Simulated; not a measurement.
Computed with DFT PBE, scalar-relativistic, plane waves, PAW. All cells share a 420 eV cutoff and Γ-centred k meshes spaced at most about 0.3 Å⁻¹ (2π included). No spin polarisation.

These are static total energies at zero pressure.

Problem. Order these relaxed structures of HfSn2Se6 by energy, lowest first, with the energy over the lowest of them.
A.

Space group P-3m1 (No. 164). a = 3.838 Å, b = 3.838 Å, c = 21.152 Å, α = 90.00°, β = 90.00°, γ = 120.00°
| atom | site | symmetry | x | y | z |
| --- | --- | --- | --- | --- | --- |
| Hf | 1a | -3m. | 0.0000 | 0.0000 | 0.0000 |
| Sn | 2c | 3m. | 0.0000 | 0.0000 | 0.3328 |
| Se | 2d | 3m. | 0.3333 | 0.6667 | 0.0732 |
| Se | 2d | 3m. | 0.3333 | 0.6667 | 0.4087 |
| Se | 2d | 3m. | 0.3333 | 0.6667 | 0.7431 |

B.

Space group R-3:H (No. 148). a = 6.687 Å, b = 6.687 Å, c = 21.554 Å, α = 90.00°, β = 90.00°, γ = 120.00°
| atom | site | symmetry | x | y | z |
| --- | --- | --- | --- | --- | --- |
| Hf | 3a | -3. | 0.0000 | 0.0000 | 0.0000 |
| Sn | 6c | 3. | 0.3333 | 0.6667 | 0.0001 |
| Se | 18f | 1 | 0.9998 | 0.6695 | 0.0736 |

Solution. A (0 meV/atom), B (60 meV/atom). Counting Se atoms around Hf and Sn (those within 1.25 times the shortest such distance or 1.15 times the sum of covalent radii): A has Hf 6, Sn 6; B has Hf 6, Sn 6. Both come from invented guesses. Shaken at random and relaxed again, A came back.

Weakly bound directions are ill-defined at this level, which has no dispersion term (P-3m1, R-3), and this can change margins and order among such cells. Spin–orbit coupling, which can matter for Hf, is left out. Cells without such a test can be saddle points. Some structure types and database cells were kept out of the candidates from the start, so a known form may be missing.
